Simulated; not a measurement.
**Pressure against volume in Ga5Mo**

It was reached by relaxing an invented guess, and it needn't be the stable form of this composition.

Method: DFT PBE, scalar-relativistic, plane waves, PAW. The final run on the 6-atom cell used 420 eV, a Γ-centred 10×10×4 mesh, 0.10 eV smearing and no spin polarisation.

```
Ga Mo
1.0
     3.50775    0.00000    0.00000
     0.00000    3.50775    0.00000
     0.00000    0.00000    8.03774
Ga Mo
5 1
Direct
  0.50000 0.50000 0.15822
  0.00000 0.00000 0.32994
  0.50000 0.50000 0.84178
  0.00000 0.00000 0.67006
  0.50000 0.50000 0.50000
  0.00000 0.00000 0.00000
```

The cell was set to several volumes, with shape and atoms relaxed at each where symmetry leaves them free. Pressure is positive in compression, and energies count from the lowest row. No row has a gap on its mesh.

```tsv
row	V (Å³/atom)	P (GPa)	ΔE (meV/atom)
1	14.505	16.64	90.1
2	15.000	?	?
3	15.494	6.83	19.7
4	15.989	3.11	4.6
5	16.483	0.00	0.0
6	16.978	-2.59	4.1
7	17.472	-4.76	15.5
8	18.131	-7.08	40.1
```

**Question.** Find B = −V·ΔP/ΔV from rows 4 and 6 and from rows 1 and 3, and from the two its slope B′ and its value B0 at zero pressure.

**Answer.** Rows 4 and 6 give −(15.989 + 16.978)/2 × (-2.59 − (3.11))/(16.978 − 15.989) = 95.0 GPa at a mean pressure of 0.26 GPa. Rows 1 and 3 give −(14.505 + 15.494)/2 × (6.83 − (16.64))/(15.494 − 14.505) = 148.8 GPa at a mean pressure of 11.73 GPa. So B′ = (148.8 − 95.0)/(11.73 − (0.26)) = 4.69 and B0 = 95.0 − 4.69 × (0.26) = 93.8 GPa. A third-order Birch–Murnaghan fit to all the energies gives B0 = 94.2 GPa and B′ = 5.0.

**Question.** Estimate the pressure and energy of row 2.

**Answer.** From row 5, V0 = 16.483 × (1 + (0.00)/93.8) = 16.483 Å³/atom. Murnaghan's form P = (B0/B′)·[(V0/V)^B′ − 1] gives (93.8/4.69) × [(16.483/15.000)^4.69 − 1] = 11.12 GPa; the computed pressure is 11.30 GPa, so the estimate is off by -0.18 GPa. The work of compression from row 3, with the mean of the two pressures, gives ΔE = 19.7 + (11.12 + 6.83)/2 × (15.494 − 15.000)/160.2 × 1000 = 47.4 meV/atom (1 eV/Å³ = 160.2 GPa); the computed value is 47.3 meV/atom.

All volumes keep the k mesh of the relaxed cell. A later test with randomly moved atoms came back to the same energy, though modes that don't fit the test's cell weren't probed.

Wall time of the runs with 6 atoms in the input, where recorded: PBE fixed-volume relaxation (7 runs), 50 s to 1.7 min each; PBE cell relaxation (2 runs), 78 s to 1.7 min each. They ran on one thread of Intel Xeon Platinum 8259CL (Skylake/Cascade Lake). Launch command: `dft run input.yaml --threads 1 --pin off --max-ram 2560MiB --backend cpu --events-out ev --progress --plain --runs-dir out`. The times give a sense of scale, and aren't a controlled comparison. The hosts were shared, so the times are rough. The program was a development build.
